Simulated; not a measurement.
## Ba₂CaTeO₆ (elpasolite): zone-centre phonons and dielectric response

Perturbation theory with PBEsol in a plane-wave code on the PBEsol cell, ground state and force constants on a 4×4×4 mesh. Simulation only: spin-unpolarised, and no claim that this is the phase found in nature.

Space group Fm-3m (No. 225), cubic; a = 8.369 Å in the conventional setting, 14.65 Å³ an atom. Ba has 12 O at 2.96 Å; Ca has 6 O at 2.25 Å; Te has 6 O at 1.94 Å; O has 1 Te at 1.94 Å and 1 Ca at 2.25 Å and 4 Ba at 2.96 Å.

```cif
data_structure
_symmetry_space_group_name_H-M 'Fm-3m'
_symmetry_Int_Tables_number 225
_cell_length_a 8.3691
_cell_length_b 8.3691
_cell_length_c 8.3691
_cell_angle_alpha 90.000
_cell_angle_beta 90.000
_cell_angle_gamma 90.000
_cell_volume 586.20
loop_
_atom_site_label
_atom_site_type_symbol
_atom_site_symmetry_multiplicity
_atom_site_Wyckoff_symbol
_atom_site_fract_x
_atom_site_fract_y
_atom_site_fract_z
_atom_site_occupancy
Ba1 Ba 8 c 0.25000 0.75000 0.75000 1
Ca1 Ca 4 a 0.00000 0.00000 0.00000 1
Te1 Te 4 b 0.50000 0.00000 0.00000 1
O1 O 24 e 0.73124 0.00000 0.00000 1
```

Optical modes without the longitudinal term (negative means imaginary):
```tsv
ω (cm⁻¹)	degeneracy	IR intensity, summed over the level ((D/Å)²/amu)
-55	3	0.00
96	3	0.00
105	3	25.39
235	3	0.00
259	3	45.81
359	3	29.66
372	3	0.00
592	2	0.00
640	3	65.51
733	1	0.00
```

One optical level at Γ is imaginary (55i cm⁻¹, printed negative): the cell isn't a minimum and would distort. Of the real levels 4 are infrared active, the strongest at 640 cm⁻¹.

The clamped-ion dielectric constant comes out as 4.04 in all directions. Born charges, averaged over directions: Ba +2.76, Ca +2.85, Te +4.84, O -2.20 e.

For comparison, on the r2SCAN cell the mean ε∞ is 3.68 with r2SCAN (ground state on 4×4×4; least gap 4.17 eV), 3.95 with PBE (ground state on 4×4×4; least gap 3.50 eV).

No spin-orbit coupling is included; it can move band edges with weight on the heavy atoms by tenths of an eV.

Time and hardware: 8 timed runs behind this took 4.7 to 82 s of wall time each (median 14 s), on 4 threads of Arm Neoverse V2. Of these: PBE band structure (10 atoms), 4.7 s; r2SCAN single point (10 atoms), 4.9 s; PBE relaxation (10 atoms), 10 s; PBEsol relaxation (10 atoms), 12 s; r2SCAN relaxation (10 atoms), 15 s; PBEsol phonon run, 82 s. Launch command: `dft run input.yaml --threads 4 --pin off --max-ram 7372MiB --backend cpu --events-out ev --progress --plain --runs-dir out`. The times give a sense of scale, and aren't a controlled comparison. The hosts were shared, so the times are rough. The program was a development build.
